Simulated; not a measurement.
This KH structure is the end of a relaxation. The cell was found from a structure generator's guess, not taken from experiment.

Method: DFT PBE, scalar-relativistic, plane waves, PAW. Cutoff 420 eV, Γ-centred mesh, Gaussian smearing, no spin polarisation.

```yaml
crystal:
  lattice:
    - [5.71426, 0.00000, 0.00000]
    - [0.00000, 4.02455, 0.00000]
    - [-2.85276, 0.00000, 6.48865]
  atoms:
    - { symbol: K, position: [0.45846, 0.50000, 0.46403] }
    - { symbol: K, position: [0.09271, 0.50000, 0.83906] }
    - { symbol: K, position: [0.74294, 0.00000, 0.12726] }
    - { symbol: H, position: [0.59247, 0.50000, 0.86990] }
    - { symbol: H, position: [0.86719, 0.00000, 0.53955] }
    - { symbol: H, position: [0.24622, 0.00000, 0.16019] }
```

Formation energies are uncorrected and refer to the elements' standard structures at the same level (H₂ as a molecule).

(1) What space group does it have?

(2) How far does it lie from the elements in energy?

(3) Is it a metal?

(4) From what recipe could a structure generator have reached it?

## Answers

(1) Pm (No. 6). Conventional cell: a = 5.714 Å, b = 4.025 Å, c = 7.088 Å, β = 113.7°. Around K on its first site lie 1 H at 2.66 Å and 4 H at 2.84–2.96 Å; K on its second site has 6 H at 2.77–2.95 Å; around K on its third site lie 5 H at 2.62–2.94 Å; H on its first site is surrounded by 4 K at 2.62–2.77 Å and 1 K at 2.95 Å; 2 more sites not described.

(2) −0.147 eV/atom. Whether it is stable depends on the other phases of the system, which aren't compared here.

(3) No, the gap on the 6×6×4 mesh is 3.20 eV.

(4) One such recipe: 6-connected net, two elements spread over the vertices (Pm, No. 6). Other recipes can lead to the same cell.

The last run used a 6×6×4 mesh (in the run's order of axes) for its 6-atom cell and Gaussian smearing of 0.02 eV. Kohn–Sham gaps at this level usually fall short of measured ones. With hydrogen, zero-point motion can shift formation energies by some tens of meV/atom. A later test with randomly moved atoms led to a structure 53 meV/atom lower, so this end is a saddle point or a shallow minimum.

Wall-clock times with 6 atoms in the input, where recorded: PBE single point, 15 s; PBE cell relaxation (2 runs), 37 s to 6.8 min each. They ran on one thread of Arm Neoverse V1. Launch command: `dft run input.yaml --threads 1 --pin off --max-ram 2560MiB --backend cpu --events-out ev --progress --plain --runs-dir out`. Each time covers all that its run computed. The hosts were shared, so the times are rough. The program was a development build.
